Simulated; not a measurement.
Ge built on the diamond prototype, relaxed with r2SCAN, was run under altered settings. All numbers are computed, without spin polarisation but where a row says otherwise.

```xyz
2
Lattice="0.0000 2.8369 2.8369 2.8369 0.0000 2.8369 2.8369 2.8369 0.0000" Properties=species:S:1:pos:R:3 pbc="T T T"
Ge    0.0000    0.0000    0.0000
Ge    1.4184    1.4184    1.4184
```

The base run's other keys:
```yaml
kpoints:
  mp_grid: { grid: [4, 4, 4] }
hamiltonian:
  xc: hse06
scf:
  occupations: { method: fermi_dirac, width: 0.02 }
  n_extra_bands: 4
```

It takes 16 iterations with 893 plane waves at 420 eV and 8 k points, and leaves a mean stress of +0.54 GPa. The gap over this mesh is 0.842 eV.

Outcomes, with energy and stress as changes against the base:
```tsv
setting	outcome	ΔF (meV/atom)	Δ mean stress (GPa)	gap on the mesh (eV)	iterations
hamiltonian.xc: cam_b3lyp	converged	–	-0.6	3.123	25
hamiltonian.xc: hf	converged	–	+2.6	6.232	27
PBE hybrid, exx coeff -0.2, omega 0.5 1/Å	refused	–	–	–	–
PBE hybrid, exx coeff 0.15, omega 0.1 1/Å	converged	–	+0.8	0.652	16
basis.ecutwfc: 250	converged, warned	+1224	+0.8	0.789	16
scf.convergence.dr2_threshold: 0.0	refused	–	–	–	–
```
A dash marks a value that wasn't obtained or can't be compared. Stress is positive in compression.

- hamiltonian.xc: cam_b3lyp. The mean stress moves by -0.6 GPa and the gap on the mesh by +2.280 eV (to 3.123). It's another functional on the same cell, so totals aren't comparable.
- hamiltonian.xc: hf. The mean stress moves by +2.6 GPa and the gap on the mesh by +5.390 eV (to 6.232). It's another functional on the same cell, so totals aren't comparable.
- PBE hybrid, exx coeff -0.2, omega 0.5 1/Å. The program doesn't start. Error: invalid value for `hamiltonian.xc.exx.coeff`: must be finite and in (0, 1]; got -0.2
- PBE hybrid, exx coeff 0.15, omega 0.1 1/Å. That is 15 % exact exchange, screened with ω = 0.1 1/Å, against HSE06's 25 % screened at 0.208 1/Å. The mean stress moves by +0.8 GPa and the gap on the mesh by -0.190 eV (to 0.652). Totals of different functionals aren't comparable. The program warns that on this mesh the truncation of the exchange isn't bounded, so part of the change can be an error of the mesh.
- basis.ecutwfc: 250. 411 plane waves in place of 893. The free energy moves by +1224 meV an atom, the mean stress by +0.8 GPa and the gap on the mesh by -0.053 eV (to 0.789). The basis is too small: these are errors of the cutoff. Warned: cutoff below recommended.
- scf.convergence.dr2_threshold: 0.0. The program doesn't start. Error: invalid value for `scf.convergence.dr2_threshold`: must be finite and > 0; got 0 eV

Spin-orbit coupling is left out.

The stress of a hybrid is loosely converged in these runs.

The meshes of the hybrids are coarse, so their gaps aren't converged to the digits shown.
